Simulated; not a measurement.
This trial cell of Li4SiN2 was written down by chemical analogy (Imm2, No. 44). Its size is a guess.

```
CELL_PARAMETERS angstrom
-1.85000 2.70000 3.85000
1.85000 -2.70000 3.85000
1.85000 2.70000 -3.85000
ATOMIC_POSITIONS crystal
Li 0.65000 0.40000 0.25000
Li 0.15000 0.40000 0.75000
Li 0.08000 0.78000 0.30000
Li 0.48000 0.78000 0.70000
Si 0.00000 0.00000 0.00000
N 0.39000 0.13000 0.26000
N 0.87000 0.13000 0.74000
```

These are results of DFT PBE, scalar-relativistic, plane waves, PAW, not measurements. Cutoff 420 eV, Gaussian smearing, Γ-centred meshes. Cell and atoms relax first on a coarse mesh, the cell is then made exact in the group found at 0.06 to 0.08 Å, and last on a converged mesh; the steps can't lower the symmetry of their start. No spin polarisation.

A guess keeps its type if space group and coordination stay and the shape of the cell changes little (axis ratios within about 15 %, angles within 6°); the volume may change.

Question: Does this structure survive the relaxation?

Answer: It doesn't keep its type. The symmetry stays Imm2 (No. 44). The volume per atom grows by 17.5 %, from 11.0 to 12.9 Å³. The shortest distance goes from 1.72 Å (Si–N) to 1.70 Å (Si–N). Counting neighbours within 15 % of an atom's shortest distance, the start has Li 3/6, N 1, Si 2 and the end Li 3/6, N 3, Si 2. In detail, at the end Li on its first site is surrounded by 1 N at 2.15 Å, 3 Li at 2.22–2.31 Å, 2 N at 2.31 Å and 2 Si at 2.66 Å; Si is surrounded by 2 N at 1.70 Å and 6 Li at 2.66–2.72 Å; around N lie 1 Si at 1.70 Å, 2 Li at 1.95 Å, 1 Li at 2.15 Å and 2 Li at 2.31 Å; 1 more site not described.

```cif
data_structure
_symmetry_space_group_name_H-M 'Imm2'
_symmetry_Int_Tables_number 44
_cell_length_a 3.3914
_cell_length_b 7.2578
_cell_length_c 7.3456
_cell_angle_alpha 90.000
_cell_angle_beta 90.000
_cell_angle_gamma 90.000
_cell_volume 180.81
loop_
_atom_site_label
_atom_site_type_symbol
_atom_site_symmetry_multiplicity
_atom_site_Wyckoff_symbol
_atom_site_fract_x
_atom_site_fract_y
_atom_site_fract_z
_atom_site_occupancy
Li1 Li 4 d 0.00000 0.24473 0.42707 1
Li2 Li 4 d 0.00000 0.18637 0.72388 1
Si1 Si 2 a 0.00000 0.00000 0.04535 1
N1 N 4 d 0.50000 0.71485 0.63637 1
```

Energies over the elements count from the elements' standard structures at the same level (N₂ as a molecule), with no fitted energy shifts.

Question: At what energy does it end?

Answer: −0.372 eV/atom.

The last run used a 12×12×12 mesh for its 7-atom cell and Gaussian smearing of 0.02 eV. Symmetry constrained the relaxation, so the result can be a saddle point. Another cell of the same search, in Cm, lies 188 meV/atom lower, so this cell isn't the stable form at this level.

In counts of neighbours, a slash parts the counts of unlike sites.

Run times: 3 of the runs behind this (PBE cell relaxation; inputs of 7 atoms) needed 31 to 96 s of wall time each, on one thread of Intel Xeon 6975P-C (Granite Rapids). Launch command: `dft run input.yaml --threads 1 --pin off --max-ram 2560MiB --backend cpu --events-out ev --progress --plain --runs-dir out`. The hosts were shared, and the program was a development build.
